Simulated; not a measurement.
Density of states of a TiCuMoAu cell (elements on a bcc lattice, relaxed), per eV and atom, broadened by Gaussian smearing of width 0.1 eV and averaged over bins of 0.4 eV, from 8 eV under the Fermi level at most up to where the solved bands end.

Computed with DFT PBE, scalar-relativistic, plane waves, PAW.

Plane waves to 420 eV, a k mesh through Γ of 5×6×6 on the computed 16-atom cell and Gaussian smearing (0.10 eV); no spin polarisation.

```
CELL_PARAMETERS angstrom
6.71749 -0.00286 0.05096
-0.00253 5.98458 -0.02597
0.05241 -0.02591 6.23223
ATOMIC_POSITIONS crystal
Ti 0.49930 0.00278 0.99490
Ti 0.98860 0.99757 0.50086
Ti 0.24796 0.24687 0.73952
Ti 0.74541 0.75588 0.24382
Cu 0.01561 0.49984 0.01804
Cu 0.74940 0.24330 0.24182
Cu 0.25513 0.75636 0.25766
Cu 0.50358 0.49672 0.48763
Mo 0.01107 0.01213 0.98010
Mo 0.50218 0.00832 0.51773
Mo 0.75420 0.24337 0.75524
Mo 0.24996 0.76612 0.74670
Au 0.25062 0.23265 0.26002
Au 0.49029 0.49599 0.01358
Au 0.99189 0.50288 0.47830
Au 0.75192 0.73165 0.76095
```

| E − E_F (eV) | total | Cu 3d | Au 5d | Mo 4d | Ti 3d |
| --- | --- | --- | --- | --- | --- |
| -7.85 | 0.101 | 0.001 | 0.005 | 0.001 | 0.001 |
| -7.45 | 0.144 | 0.001 | 0.017 | 0.003 | 0.003 |
| -7.05 | 0.162 | 0.002 | 0.036 | 0.005 | 0.004 |
| -6.65 | 0.198 | 0.004 | 0.091 | 0.007 | 0.006 |
| -6.25 | 0.801 | 0.019 | 0.565 | 0.033 | 0.023 |
| -5.85 | 1.158 | 0.035 | 0.826 | 0.066 | 0.030 |
| -5.45 | 1.313 | 0.054 | 0.952 | 0.083 | 0.043 |
| -5.05 | 1.699 | 0.109 | 1.305 | 0.084 | 0.059 |
| -4.65 | 0.636 | 0.043 | 0.433 | 0.036 | 0.024 |
| -4.25 | 0.715 | 0.075 | 0.455 | 0.060 | 0.025 |
| -3.85 | 0.811 | 0.184 | 0.328 | 0.126 | 0.035 |
| -3.45 | 1.029 | 0.492 | 0.133 | 0.190 | 0.072 |
| -3.05 | 1.880 | 1.311 | 0.152 | 0.214 | 0.088 |
| -2.65 | 2.465 | 1.760 | 0.202 | 0.265 | 0.112 |
| -2.25 | 1.628 | 1.052 | 0.124 | 0.233 | 0.087 |
| -1.85 | 1.086 | 0.397 | 0.084 | 0.349 | 0.126 |
| -1.45 | 1.072 | 0.243 | 0.075 | 0.444 | 0.171 |
| -1.05 | 1.054 | 0.142 | 0.069 | 0.480 | 0.210 |
| -0.65 | 0.939 | 0.082 | 0.057 | 0.389 | 0.274 |
| -0.25 | 0.937 | 0.056 | 0.048 | 0.277 | 0.387 |
| 0.15 | 0.729 | 0.033 | 0.035 | 0.191 | 0.335 |

The columns after the total are the largest Löwdin projections on the valence shells of the potentials, so they needn't add up, and the weight of a shell that a potential lacks goes to other orbitals. The cell has no gap on the mesh.

Spin-orbit coupling is left out, which matters for the bands of heavy elements.

Cost: 2 runs of about 36 core-minutes in all (earlier runs that led there not counted), on Intel Xeon Processor @ 2.50GHz (Skylake/Cascade Lake) (shared hosts).